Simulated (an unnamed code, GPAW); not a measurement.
## Geometry or basis: what sets the conductance of hexatriene-1,6-dithiol between two Al chains

How well does hexatriene-1,6-dithiol between two Al chains conduct once its atoms have relaxed, and how much do cheaper levels lose?

Method: unnamed-code plane waves; relaxation of the junction with the lead ends held; PAW set soft_1, in the first sound run; inputs show where later runs differ, in GPAW 26.7.0 and the unnamed code.

## Step 1: The starting structure

The cell holds 28 atoms: 14 Al, 2 S, 6 C and 6 H. Its edges and angles: a = 12.067 Å, b = 9.000 Å, c = 41.553 Å, α = 90.0°, β = 90.0°, γ = 90.0°. Regions: left lead, 7 atoms (7 Al); channel, 14 atoms (2 S, 6 C and 6 H); right lead, 7 atoms (7 Al). Vacuum lies along a and b. The structure is stacked along c, and the current runs across the ab planes.

## Step 2: Relaxing the atoms

Transmission follows bond lengths closely, so the atoms between the held lead ends are relaxed first, from a slightly shaken start that lets symmetry break.

The input, input.yaml:

```yaml
crystal:
  lattice:
    - [12.0667901534, 0.0, 0.0]
    - [0.0, 9.0, 0.0]
    - [0.0, 0.0, 41.553383848]
  atoms:
    - { symbol: Al, position: [0.5, 0.5, 0.0288785145] }
    - { symbol: Al, position: [0.5, 0.5, 0.0866355436] }
    - { symbol: Al, position: [0.5, 0.5, 0.1443925727] }
    - { symbol: Al, position: [0.5, 0.5, 0.2021496018] }
    - { symbol: Al, position: [0.5, 0.5, 0.2599066309] }
    - { symbol: Al, position: [0.4969995762, 0.5004378597, 0.3174968887] }
    - { symbol: Al, position: [0.4986967165, 0.5009711253, 0.3760909448] }
    - { symbol: S, position: [0.3384768833, 0.4960618289, 0.400286641] }
    - { symbol: C, position: [0.3462318375, 0.5033175297, 0.4412935511] }
    - { symbol: H, position: [0.5238658874, 0.4961238183, 0.4453228743] }
    - { symbol: H, position: [0.2673340177, 0.4980818732, 0.454825359] }
    - { symbol: C, position: [0.450106018, 0.4997796843, 0.4574570675] }
    - { symbol: C, position: [0.4459849933, 0.5030525762, 0.4918527296] }
    - { symbol: H, position: [0.6278155348, 0.5057977827, 0.4933930882] }
    - { symbol: H, position: [0.3730548144, 0.5040507213, 0.5064184307] }
    - { symbol: C, position: [0.549375586, 0.4966999532, 0.507337853] }
    - { symbol: C, position: [0.5538513434, 0.5007251087, 0.5430549569] }
    - { symbol: H, position: [0.731105647, 0.5005045556, 0.5456883368] }
    - { symbol: H, position: [0.4759250842, 0.5000969674, 0.5544623318] }
    - { symbol: C, position: [0.6505259501, 0.5025277516, 0.558816016] }
    - { symbol: S, position: [0.6646829229, 0.4946666423, 0.6005659454] }
    - { symbol: Al, position: [0.4973858938, 0.5022651188, 0.6231160469] }
    - { symbol: Al, position: [0.4980981394, 0.4987671972, 0.6811203458] }
    - { symbol: Al, position: [0.5, 0.5, 0.7400933691] }
    - { symbol: Al, position: [0.5, 0.5, 0.7978503982] }
    - { symbol: Al, position: [0.5, 0.5, 0.8556074273] }
    - { symbol: Al, position: [0.5, 0.5, 0.9133644564] }
    - { symbol: Al, position: [0.5, 0.5, 0.9711214855] }
kpoints:
  mp_grid: { grid: [1, 1, 2] }
hamiltonian:
  xc: pbe
  pseudopotentials: { kind: paw, paw: { folder: soft_1 } }
scf:
  occupations: { method: fermi_dirac, width: 0.1 }
relax:
  f_tol: 0.03
  max_steps: 80
  constraints: [{ sites: [0, 1, 2, 3, 4, 23, 24, 25, 26, 27] }]
```

The run is started by

```
dft run input.yaml --threads 4 --pin off --max-ram 8192MiB --backend cpu --events-out ev --progress --plain --runs-dir out
```

Numbers of over 12 decimals in the logs are rounded to 6 here.

Output:

```text
Engine: dft, aarch64-unknown-linux-gnu
Pseudopotentials: kind: paw
Pseudopotential: Al, paw, valence charge 3, recommended cutoff 420 eV (normal), soft_1/Al.paw
Pseudopotential: S, paw, valence charge 6, recommended cutoff 420 eV (normal), soft_1/S.paw
Pseudopotential: C, paw, valence charge 4, recommended cutoff 420 eV (normal), soft_1/C.paw
Pseudopotential: H, paw, valence charge 1, recommended cutoff 420 eV (normal), soft_1/H.paw
Functional definition: PBE
  parameter kappa = 0.804
  parameter beta = 0.066725
  exchange = pbe_x(kappa = kappa, mu = beta*pi^2/3)
  correlation = pbe_c(beta = beta)
Crystal: 28 atoms, lattice volume = 4512.744 Å³
Basis set: ecut = 420 eV, 88173 PW (Γ), exchange–correlation on 162×128×576 points (8 copies of the dense FFT grid, shifted against one another)
Bands: 70, of which v1, the nominal top of the filled ones, is band 42 counted from 1 (41 counted from 0)
Symmetry: 1 space group operations
Space group: P1 (ITA 1), of the structure as read, at distance tolerance 1.7e-4 Å
k-points: 2
Non-local potential: Al, projectors of the file, l = 0: 2, l = 1: 2, l = 2: 1
Non-local potential: S, projectors of the file, l = 0: 2, l = 1: 2, l = 2: 1
Non-local potential: C, projectors of the file, l = 0: 2, l = 1: 2, l = 2: 1
Non-local potential: H, projectors of the file, l = 0: 2, l = 1: 1
PAW form: soft (Blöchl's): semilocal exchange-correlation on the pseudo side does not see the compensation charge
PAW one-centre angular grid: Al, 110 points (default); XC on 64 Gauss nodes
PAW one-centre angular grid: S, 110 points (default); XC on 64 Gauss nodes
PAW one-centre angular grid: C, 110 points (default); XC on 64 Gauss nodes
PAW one-centre angular grid: H, 110 points (default); XC on 64 Gauss nodes
Initial density: superposition of atomic densities (neutral atoms: chi_scale 0, normalization atom)
Initial wavefunctions: pseudopotential atomic-orbital guess
Functional: x = pbe(κ = 0.804, μ = 0.219515), c = pbe(β = 0.066725)
SCF iter   1: F=—  HF=-10915.713570 eV  |F-HF|=—  |Δ(HF+E_count)|=         —  Δρ=2.47e-2  dr2=6.90e1  ethr=3.10e-3  ⟨swp⟩=10.5  Hψ=873  notcnv=0  defer=5
preconditioner: auto → LDOS  [metal: Δε(μ)=0.031 eV  Ē_g=5.292 eV  σ=0.100 eV  W_gap=0.08  n_scr=214 (ndim 8)  ℏωp=4.0 eV  f_vac=0.666  D(μ)=26.27/eV (n_scr^D=80)  β→1.0]
SCF iter   2: F=—  HF=-10905.214951 eV  |F-HF|=—  |Δ(HF+E_count)|=    1.05e1  Δρ=1.35e-2  dr2=1.16e1  ethr=3.10e-3  ⟨swp⟩=22.0  Hψ=1089  notcnv=0  defer=7
SCF iter   3: F=—  HF=-10903.076787 eV  |F-HF|=—  |Δ(HF+E_count)|=    2.14e0  Δρ=3.56e-3  dr2=8.06e-1  ethr=3.10e-3  ⟨swp⟩=11.0  Hψ=519  notcnv=0  defer=12
SCF iter   4: F=—  HF=-10903.035387 eV  |F-HF|=—  |Δ(HF+E_count)|=   4.14e-2  Δρ=1.76e-3  dr2=3.38e-1  ethr=9.59e-4  ⟨swp⟩=5.0  Hψ=312  notcnv=0  defer=12
SCF iter   5: F=—  HF=-10903.001613 eV  |F-HF|=—  |Δ(HF+E_count)|=   3.38e-2  Δρ=7.93e-4  dr2=1.01e-1  ethr=4.02e-4  ⟨swp⟩=3.5  Hψ=267  notcnv=0  defer=9
SCF iter   6: F=—  HF=-10902.997400 eV  |F-HF|=—  |Δ(HF+E_count)|=   4.21e-3  Δρ=4.97e-4  dr2=3.50e-2  ethr=1.21e-4  ⟨swp⟩=3.0  Hψ=179  notcnv=0  defer=10
SCF iter   7: F=—  HF=-10902.995139 eV  |F-HF|=—  |Δ(HF+E_count)|=   2.26e-3  Δρ=2.89e-4  dr2=1.15e-2  ethr=4.17e-5  ⟨swp⟩=3.5  Hψ=247  notcnv=0  defer=9
SCF iter   8: F=—  HF=-10902.994504 eV  |F-HF|=—  |Δ(HF+E_count)|=   6.35e-4  Δρ=9.31e-5  dr2=1.69e-3  ethr=1.37e-5  ⟨swp⟩=2.0  Hψ=220  notcnv=0  defer=8
SCF iter   9: F=—  HF=-10902.994554 eV  |F-HF|=—  |Δ(HF+E_count)|=   4.94e-5  Δρ=4.61e-5  dr2=2.36e-4  ethr=2.01e-6  ⟨swp⟩=2.0  Hψ=155  notcnv=0  defer=8
SCF iter  10: F=—  HF=-10902.994567 eV  |F-HF|=—  |Δ(HF+E_count)|=   1.28e-5  Δρ=2.19e-5  dr2=7.60e-5  ethr=2.82e-7  ⟨swp⟩=2.0  Hψ=201  notcnv=0  defer=8
SCF iter  11: F=-10902.994561 eV  HF=-10902.994571 eV  |F-HF|=9.71e-6  |Δ(HF+E_count)|=   3.99e-6  Δρ=1.30e-5  dr2=1.74e-5  ethr=2.68e-8  ⟨swp⟩=4.0  Hψ=528  notcnv=0
SCF 1 converged in 11 iterations: F = -10902.994561 eV  dr2 = 1.74e-5
  greatest PAW one-centre occupation: 0.857 electrons in one spin orbital (limit 2), on the S atom at site 20 (counted from 0), in its partial waves of l = 0
relax step   1: F+E_penalty+E_count = -10902.99456090 eV  Δ(F+E_penalty+E_count) = +0.000e0 eV  max|allowed force component| = 6.398e0 eV/Å  Δτ_max = 0.0000 Å  (11 SCF iters, dr2 threshold 2.25e-5 eV, accepted)
Initial density: handed on by an earlier stage of this run
Initial wavefunctions: those handed on with the density
iter 1 solved again at ethr=7.53e-4 eV; its pass at ethr=3.10e-3 eV (dr2=6.32e-1 eV) is discarded
SCF iter   1: F=—  HF=-10903.862090 eV  |F-HF|=—  |Δ(HF+E_count)|=         —  Δρ=2.38e-3  dr2=6.70e-1  ethr=7.53e-4  ⟨swp⟩=1.0  Hψ=563  notcnv=0  defer=8
preconditioner: auto → LDOS  [metal: Δε(μ)=0.078 eV  Ē_g=5.698 eV  σ=0.100 eV  W_gap=0.19  n_scr=214 (ndim 8)  ℏωp=4.6 eV  f_vac=0.702  D(μ)=21.96/eV (n_scr^D=72)  β→1.0]
SCF iter   2: F=—  HF=-10903.820265 eV  |F-HF|=—  |Δ(HF+E_count)|=   4.18e-2  Δρ=1.26e-3  dr2=1.13e-1  ethr=7.53e-4  ⟨swp⟩=5.0  Hψ=263  notcnv=0  defer=10
SCF iter   3: F=—  HF=-10903.802698 eV  |F-HF|=—  |Δ(HF+E_count)|=   1.76e-2  Δρ=6.48e-4  dr2=3.39e-2  ethr=1.35e-4  ⟨swp⟩=3.0  Hψ=296  notcnv=0  defer=8
SCF iter   4: F=—  HF=-10903.798064 eV  |F-HF|=—  |Δ(HF+E_count)|=   4.63e-3  Δρ=1.99e-4  dr2=6.24e-3  ethr=4.04e-5  ⟨swp⟩=2.0  Hψ=194  notcnv=0  defer=8
SCF iter   5: F=—  HF=-10903.797711 eV  |F-HF|=—  |Δ(HF+E_count)|=   3.53e-4  Δρ=1.03e-4  dr2=1.22e-3  ethr=7.43e-6  ⟨swp⟩=2.0  Hψ=198  notcnv=0  defer=8
SCF iter   6: F=—  HF=-10903.797683 eV  |F-HF|=—  |Δ(HF+E_count)|=   2.78e-5  Δρ=5.35e-5  dr2=2.71e-4  ethr=1.45e-6  ⟨swp⟩=2.0  Hψ=202  notcnv=0  defer=8
SCF iter   7: F=-10903.797673 eV  HF=-10903.797684 eV  |F-HF|=1.06e-5  |Δ(HF+E_count)|=   9.04e-7  Δρ=1.64e-5  dr2=3.52e-5  ethr=1.19e-7  ⟨swp⟩=3.5  Hψ=525  notcnv=0
SCF 2 converged in 7 iterations: F = -10903.797673 eV  dr2 = 3.52e-5
  greatest PAW one-centre occupation: 0.858 electrons in one spin orbital (limit 2), on the S atom at site 20 (counted from 0), in its partial waves of l = 0
relax step   2: F+E_penalty+E_count = -10903.79767348 eV  Δ(F+E_penalty+E_count) = -8.031e-1 eV  max|allowed force component| = 2.536e0 eV/Å  Δτ_max = 0.1949 Å  (7 SCF iters, dr2 threshold 1.00e-4 eV, accepted)
iter 1 solved again at ethr=5.10e-4 eV; its pass at ethr=3.10e-3 eV (dr2=4.28e-1 eV) is discarded
SCF iter   1: F=—  HF=-10904.207860 eV  |F-HF|=—  |Δ(HF+E_count)|=         —  Δρ=1.64e-3  dr2=4.09e-1  ethr=5.10e-4  ⟨swp⟩=2.5  Hψ=554  notcnv=0  defer=7
[...]
relax step   5: F+E_penalty+E_count = -10904.40500797 eV  Δ(F+E_penalty+E_count) = -8.088e-2 eV  max|allowed force component| = 2.001e-1 eV/Å  Δτ_max = 0.2000 Å  (7 SCF iters, dr2 threshold 6.07e-6 eV, accepted)
relax step   6: F+E_penalty+E_count = -10904.46253760 eV  Δ(F+E_penalty+E_count) = -5.753e-2 eV  max|allowed force component| = 6.275e-2 eV/Å  Δτ_max = 0.1941 Å  (6 SCF iters, dr2 threshold 1.65e-5 eV, accepted)
relax step   7: F+E_penalty+E_count = -10904.50669017 eV  Δ(F+E_penalty+E_count) = -4.415e-2 eV  max|allowed force component| = 1.165e-1 eV/Å  Δτ_max = 0.1967 Å  (10 SCF iters, accepted)
relax step   8: F+E_penalty+E_count = -10904.54280685 eV  Δ(F+E_penalty+E_count) = -3.612e-2 eV  max|allowed force component| = 1.475e-1 eV/Å  Δτ_max = 0.1948 Å  (9 SCF iters, dr2 threshold 1.34e-6 eV, accepted)
relax step   9: F+E_penalty+E_count = -10904.56378197 eV  Δ(F+E_penalty+E_count) = -2.098e-2 eV  max|allowed force component| = 1.276e-1 eV/Å  Δτ_max = 0.1949 Å  (7 SCF iters, dr2 threshold 2.18e-5 eV, accepted)
relax step  10: F+E_penalty+E_count = -10904.57114890 eV  Δ(F+E_penalty+E_count) = -7.367e-3 eV  max|allowed force component| = 5.162e-2 eV/Å  Δτ_max = 0.0942 Å  (7 SCF iters, dr2 threshold 1.22e-5 eV, accepted)
relax step  11: F+E_penalty+E_count = -10904.56655029 eV  Δ(F+E_penalty+E_count) = +4.599e-3 eV  max|allowed force component| = 2.910e-1 eV/Å  Δτ_max = 0.0494 Å  (8 SCF iters, rejected (line search))
relax step  12: F+E_penalty+E_count = -10904.57219010 eV  Δ(F+E_penalty+E_count) = -1.041e-3 eV  max|allowed force component| = 1.466e-2 eV/Å  Δτ_max = 0.0247 Å  (8 SCF iters, accepted)
SCF iter   1: F=—  HF=-10904.573661 eV  |F-HF|=—  |Δ(HF+E_count)|=         —  Δρ=5.29e-4  dr2=1.23e-2  ethr=2.44e-4  ⟨swp⟩=3.5  Hψ=339  notcnv=0  defer=2
preconditioner: auto → LDOS  [metal: Δε(μ)=0.072 eV  Ē_g=5.601 eV  σ=0.100 eV  W_gap=0.18  n_scr=214 (ndim 8)  ℏωp=4.6 eV  f_vac=0.700  D(μ)=19.22/eV (n_scr^D=46)  β→1.0]
SCF iter   2: F=—  HF=-10904.572866 eV  |F-HF|=—  |Δ(HF+E_count)|=   7.95e-4  Δρ=1.64e-4  dr2=3.43e-3  ethr=1.46e-5  ⟨swp⟩=2.0  Hψ=230  notcnv=0  defer=2
SCF iter   3: F=—  HF=-10904.572154 eV  |F-HF|=—  |Δ(HF+E_count)|=   7.12e-4  Δρ=5.37e-5  dr2=3.49e-4  ethr=4.09e-6  ⟨swp⟩=3.0  Hψ=200  notcnv=0  defer=2
SCF iter   4: F=—  HF=-10904.572102 eV  |F-HF|=—  |Δ(HF+E_count)|=   5.16e-5  Δρ=1.98e-5  dr2=4.67e-5  ethr=4.16e-7  ⟨swp⟩=2.0  Hψ=206  notcnv=0  defer=2
SCF iter   5: F=—  HF=-10904.572613 eV  |F-HF|=—  |Δ(HF+E_count)|=   5.11e-4  Δρ=1.29e-5  dr2=1.76e-5  ethr=5.56e-8  ⟨swp⟩=2.0  Hψ=204  notcnv=0  defer=2
SCF iter   6: F=—  HF=-10904.572612 eV  |F-HF|=—  |Δ(HF+E_count)|=   1.05e-6  Δρ=5.23e-6  dr2=3.70e-6  ethr=2.10e-8  ⟨swp⟩=2.0  Hψ=206  notcnv=0  defer=2
SCF iter   7: F=—  HF=-10904.572612 eV  |F-HF|=—  |Δ(HF+E_count)|=   1.08e-7  Δρ=2.28e-6  dr2=6.35e-7  ethr=4.40e-9  ⟨swp⟩=2.0  Hψ=196  notcnv=0  defer=2
SCF iter   8: F=-10904.572612 eV  HF=-10904.572612 eV  |F-HF|=3.79e-8  |Δ(HF+E_count)|=   4.60e-8  Δρ=9.23e-7  dr2=9.06e-8  ethr=1.19e-10  ⟨swp⟩=4.0  Hψ=565  notcnv=0
SCF 13 converged in 8 iterations: F = -10904.572612 eV  dr2 = 9.06e-8
  greatest PAW one-centre occupation: 0.856 electrons in one spin orbital (limit 2), on the S atom at site 20 (counted from 0), in its partial waves of l = 0
relax step  13: F+E_penalty+E_count = -10904.57261190 eV  Δ(F+E_penalty+E_count) = -4.218e-4 eV  max|allowed force component| = 7.461e-3 eV/Å  Δτ_max = 0.0423 Å  (8 SCF iters, accepted)
SCF converged after 8 iterations
Free energy (F): -10904.572612 eV
Harris-Foulkes:  -10904.572612 eV  (|F-HF|=3.79e-8)
Internal energy: -10903.940867 eV  (E = F + TS)
E sigma→0 (E₀):  -10904.256739 eV
Entropy (-TS):   -0.631745 eV (-22.562 meV/atom)
Fermi energy:    -3.273823 eV
--- Per-component energies (eV) ---
  E_band       = -726.702085
  E_kinetic    = 1079.016073
  E_local      = -10369.933794  (includes V_loc(G=0)·N_el)
  E_nonlocal   = 367.132621
  E_hartree    = 4622.833539
  E_xc         = -995.387471
  E_vxc        = -927.044949  (∫ρ·V_xc dr)
  E_paw        = -8394.210080  (= ΣΔE_a)
  E_vpaw       = -121.527674  (= ΣTr[D̂ρ^β])
  E_aug_tail   = -0.006409  (compensation charges beyond the density's cutoff)
  E_ewald      = 2786.614654
  E_smearing   = -0.631745  (= −TS)
  E_closure    = -0.000000  (closes the sum)
  Σ components = -10904.572612   (vs F -10904.572612, Δ=0.00e0)
--- Forces (eV/Å), atoms counted from 1 ---
  atom   1  Al    -0.00480776     0.00020544    -0.02737986
  atom   2  Al    -0.03339859     0.00003654    -0.05246342
  atom   3  Al     0.09497306    -0.00045187    -0.05066532
  atom   4  Al    -0.11183322     0.00060699    -0.27906269
  atom   5  Al     0.04775640    -0.00022009     0.74816284
  atom   6  Al     0.00040275     0.00031074    -0.00281097
  atom   7  Al     0.00049353    -0.00102848     0.00343971
  atom   8  S      0.00154421     0.00150159    -0.00097263
  atom   9  C     -0.00058457     0.00052325     0.00746139
  atom  10  H     -0.00148379     0.00065029     0.00029458
  atom  11  H      0.00092581    -0.00145964    -0.00337757
  atom  12  C      0.00109623    -0.00022421    -0.00497510
  atom  13  C     -0.00219091     0.00012498     0.00108970
  atom  14  H      0.00035198     0.00096339     0.00130803
  atom  15  H      0.00100263    -0.00016479    -0.00166170
  atom  16  C      0.00058636    -0.00059321     0.00009718
  atom  17  C     -0.00003680    -0.00096401     0.00335373
  atom  18  H     -0.00088227    -0.00055792     0.00299331
  atom  19  H      0.00104114    -0.00123756     0.00035737
  atom  20  C      0.00048871     0.00159808    -0.00636363
  atom  21  S     -0.00157803    -0.00049637    -0.00003424
  atom  22  Al    -0.00028886     0.00049011    -0.00289874
  atom  23  Al    -0.00115810    -0.00055781     0.00358583
  atom  24  Al    -0.04777587     0.00261819    -0.74839058
  atom  25  Al     0.11179084    -0.00327000     0.27906880
  atom  26  Al    -0.09459872     0.00249820     0.05003699
  atom  27  Al     0.03312618    -0.00091912     0.05238959
  atom  28  Al     0.00489497     0.00000447     0.02734281
  max |Σ_I F_I| component: 1.43e-4 eV/Å
--- Relaxed structure (13 steps of the walk, 12 accepted, 0 SCFs on fresh bases) ---
  F+E_penalty+E_count = -10904.57261190 eV   max|allowed force component| = 7.461e-3 eV/Å
  atoms:
    - { symbol: Al, position: [0.5, 0.5, 0.0288785145] }
    - { symbol: Al, position: [0.5, 0.5, 0.0866355436] }
    - { symbol: Al, position: [0.5, 0.5, 0.144393] }
    - { symbol: Al, position: [0.5, 0.5, 0.202150] }
    - { symbol: Al, position: [0.5, 0.5, 0.2599066309] }
    - { symbol: Al, position: [0.375206, 0.500998, 0.309843] }
    - { symbol: Al, position: [0.441551, 0.500337, 0.369797] }
    - { symbol: S, position: [0.294898, 0.500184, 0.403340] }
    - { symbol: C, position: [0.332477, 0.499358, 0.444034] }
    - { symbol: H, position: [0.508777, 0.501306, 0.443140] }
    - { symbol: H, position: [0.259007, 0.498206, 0.459460] }
    - { symbol: C, position: [0.434136, 0.500029, 0.458160] }
    - { symbol: C, position: [0.449155, 0.499023, 0.492343] }
    - { symbol: H, position: [0.624812, 0.501035, 0.492805] }
    - { symbol: H, position: [0.373929, 0.497602, 0.507102] }
    - { symbol: C, position: [0.549597, 0.499590, 0.507566] }
    - { symbol: C, position: [0.564632, 0.498124, 0.541749] }
    - { symbol: H, position: [0.739760, 0.500116, 0.540434] }
    - { symbol: H, position: [0.490006, 0.496379, 0.556771] }
    - { symbol: C, position: [0.666309, 0.498528, 0.555865] }
    - { symbol: S, position: [0.703943, 0.496053, 0.596553] }
    - { symbol: Al, position: [0.557441, 0.501808, 0.630129] }
    - { symbol: Al, position: [0.624258, 0.496608, 0.690035] }
    - { symbol: Al, position: [0.5, 0.5, 0.7400933691] }
    - { symbol: Al, position: [0.5, 0.5, 0.797850] }
    - { symbol: Al, position: [0.5, 0.5, 0.8556074273] }
    - { symbol: Al, position: [0.5, 0.5, 0.9133644564] }
    - { symbol: Al, position: [0.5, 0.5, 0.9711214855] }
```

Run time: 2.5 min. Hardware: 4 threads of Arm Neoverse V2, shared host; peak memory 4.3 GiB.

Step by step:

| step | energy less that of the first step (eV) | largest force component (eV/Å) |
| --- | --- | --- |
| 1 | 0.0000 | 6.3977 |
| 2 | -0.8031 | 2.5357 |
| 3 | -1.1725 | 0.4331 |
| 4 | -1.3296 | 0.3117 |
| 5 | -1.4104 | 0.2001 |
| 6 | -1.4680 | 0.0628 |
| 7 | -1.5121 | 0.1165 |
| 8 | -1.5482 | 0.1475 |
| 9 | -1.5692 | 0.1276 |
| 10 | -1.5766 | 0.0516 |
| 11 | -1.5720 | 0.2910 |
| 12 | -1.5776 | 0.0147 |
| 13 | -1.5781 | 0.0075 |

Relaxation step 11 was tried and not accepted.

The atoms that moved most (Å):

| atom | dx | dy | dz | length |
| --- | --- | --- | --- | --- |
| Al23 | 1.522 | -0.019 | 0.370 | 1.567 |
| Al6 | -1.470 | 0.005 | -0.318 | 1.504 |
| Al22 | 0.725 | -0.004 | 0.291 | 0.781 |
| Al7 | -0.690 | -0.006 | -0.262 | 0.738 |
| S8 | -0.526 | 0.037 | 0.127 | 0.542 |
| S21 | 0.474 | 0.012 | -0.167 | 0.502 |
| H18 | 0.104 | -0.003 | -0.218 | 0.242 |
| C20 | 0.190 | -0.036 | -0.123 | 0.229 |

This step gave:

```yaml
free_energy: -10904.5726 eV
smearing_term_ts: 0.6317 eV
symmetry_operations: 1
```

The relaxation lowered the energy of the cell by 1.58 eV.

(Part 1 of 4 ends here.)

[Logs are printed without paths, hosts, clocks, repeated set-up lines and the standing remarks that a program may print on its own settings, such as how far it seeks lower states.]

[Hosts, paths, dates, database ids (printed as entryN), source tags and the programs' standing remarks are cut or masked in the printed files.]
